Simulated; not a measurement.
The elements of this relaxed trial crystal are hidden behind letters.

```
lattice vectors (Å)
   5.7752    0.0000    0.0000
   0.0000    5.7752    0.0000
   0.0000    0.0000    5.7752
fractional positions
X 0.0000 0.0000 0.0000
Z 0.5000 0.0000 0.5000
Z 0.0000 0.5000 0.5000
Z 0.5000 0.5000 0.0000
Q 0.5000 0.5000 0.5000
Q 0.0000 0.5000 0.0000
Q 0.5000 0.0000 0.0000
Q 0.0000 0.0000 0.5000
```

Level of theory: DFT PBE, scalar-relativistic, plane waves, PAW. Settings of the last relaxation (8-atom cell): 420 eV, 8×8×8 k points, Gaussian smearing of 0.10 eV, no spin polarisation.

- Space group: Pm-3m (No. 221)
- Conventional cell: a = 5.775 Å
- Volume per atom: 24.08 Å³
- Density: 5.62 g/cm³
- Formation energy: −0.24 eV/atom
- Gap on the 8×8×8 mesh of the 8-atom cell: 0 eV (the bands overlap slightly)

Energies are uncorrected and count from the elements' standard states at the same level.

Task: X is a p-block element of period 5, Z is a p-block element of period 4 and Q is a p-block element of period 4. Which elements are they?

Result: X = Sn, Z = Ge, Q = Se, so the formula is SnGe3Se4. Density times volume gives a mean mass of 5.62 × 24.08/1.6605 = 81.5 u per atom, and this set has 81.6 u. Sn has 6 Se at 2.89 Å; Ge has 6 Se at 2.89 Å; around Se on a site of symmetry m-3m lie 6 Ge at 2.89 Å; 1 more site not described. Other sets within the hints have nearly the same mass, so mass alone doesn't settle it; this one was computed.

The zero gap may come from the functional, which often closes small gaps. A structure relaxed within its symmetry needn't be a true minimum. Another cell of SnGe3Se4 relaxed alike, in R-3m, lies 21 meV/atom lower, so this cell isn't the stable form at this level.

Wall times with 8 atoms in the input, where recorded: PBE single point, 4.1 s; PBE cell relaxation (3 runs), 31 s to 5.1 min each. They ran on one thread of Intel Xeon 6975P-C (Granite Rapids). Launch command: `dft run input.yaml --threads 1 --pin off --max-ram 2560MiB --backend cpu --events-out ev --progress --plain --runs-dir out`. Each time covers all that its run computed. The hosts were shared, so the times are rough. The program was a development build.
